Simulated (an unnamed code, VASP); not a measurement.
## CdHgTe2 in VASP and in the unnamed code

```
CELL_PARAMETERS angstrom
4.50841 0.00000 0.00000
0.00000 4.50841 0.00000
0.00000 0.00000 6.54946
ATOMIC_POSITIONS crystal
Cd 0.00000 0.00000 0.00000
Te 0.00000 0.50000 0.24877
Te 0.50000 0.00000 0.75123
Hg 0.50000 0.50000 0.50000
```

Change from the starting cell: biaxial_xy strain -3.0%.

Alike in both runs: task single point; functional r2SCAN; k mesh 6 × 6 × 4; occupations fermi-dirac, width 0.02 eV; no spin polarisation.

```csv
,VASP,unnamed code
version,VASP 6.6.1,unnamed code
potentials or method,"VASP PAW PBE potentials, release 64 (Cd, Te, Hg)","plane waves, PAW"
plane-wave cutoff (eV),520,500
valence electrons in the cell,36,72
```

|  | VASP | unnamed code | unnamed code less VASP |
| --- | --- | --- | --- |
| pressure (GPa) | 2.9 | 2.8 | -0.11 |
| largest component of the traceless stress (GPa) | 0.33 | 0.33 | -0.002 |

The functional is the same, so the differences come from potentials, cutoffs and numerics. The two sets of potentials don't hold the same shells in valence.

Caveats: the PAW data sets were made with another functional, which shifts forces and pressure a little (VASP).
